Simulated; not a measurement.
A trial cell of ZrTiO₄, before relaxation:

```cif
data_structure
_symmetry_space_group_name_H-M 'P 1'
_symmetry_Int_Tables_number 1
_cell_length_a 3.5950
_cell_length_b 3.5950
_cell_length_c 5.2176
_cell_angle_alpha 90.000
_cell_angle_beta 90.000
_cell_angle_gamma 90.000
_cell_volume 67.43
loop_
_atom_site_label
_atom_site_type_symbol
_atom_site_fract_x
_atom_site_fract_y
_atom_site_fract_z
_atom_site_occupancy
Zr1 Zr 0.50000 0.50000 0.50000 1
Ti1 Ti 0.00000 0.00000 0.00000 1
O1 O 0.00000 0.50000 0.30177 1
O2 O 0.00000 0.50000 0.80177 1
O3 O 0.50000 0.00000 0.69823 1
O4 O 0.50000 0.00000 0.19823 1
```

The calculation used an electronic-structure code, DFT PBE, scalar-relativistic, plane waves, PAW. Cutoff 420 eV, Gaussian smearing, Γ-centred meshes. Cell and atoms relax first on a coarse mesh and then on a converged one. In between, the cell is made exact in the group found at 0.06 Å. The steps can't lower the symmetry of their start. Collinear spin, starting moments Ti 1.0 μB; they died out on the coarse mesh, so the last step has no spin.

A guess keeps its type if space group and coordination stay and the shape of the cell changes little (axis ratios within about 15 %, angles within 6°); the volume may change.

Question: Does it keep its structure type, or change into something else?

Answer: It keeps its type. The symmetry stays P-4m2 (No. 115). The volume per atom shrinks by 3.3 %, from 11.2 to 10.9 Å³. The shortest distance goes from 2.07 Å (Ti–O and Zr–O) to 1.96 Å (Ti–O). The ratio c/a of the conventional cell changes by a factor of 1.04. Counting neighbours within 15 % of an atom's shortest distance, the start has O 2, Ti 4, Zr 4 and the end O 2, Ti 4, Zr 4.

Energies over the elements count from the elements' standard structures at the same level (O₂ as a molecule), with no fitted energy shifts.

Question: At what energy does it end?

Answer: −3.093 eV/atom.

The last run used an 8×8×6 mesh (in the run's order of axes) for its 6-atom cell and Gaussian smearing of 0.02 eV. A structure relaxed within its symmetry needn't be a true minimum. Another cell of ZrTiO4 relaxed alike, in Cc, lies 115 meV/atom lower, so this cell isn't the stable form at this level.

Wall times, where recorded: PBE single point (6 atoms), 16 s; PBE cell relaxation (3 runs, 6 to 12 atoms), 27 to 79 s each. They ran on one thread of Intel Xeon Platinum 8488C (Sapphire Rapids). Launch command: `dft run input.yaml --threads 1 --pin off --max-ram 2560MiB --backend cpu --events-out ev --progress --plain --runs-dir out`. The times give a sense of scale, and aren't a controlled comparison. The hosts were shared, and the program was a development build.
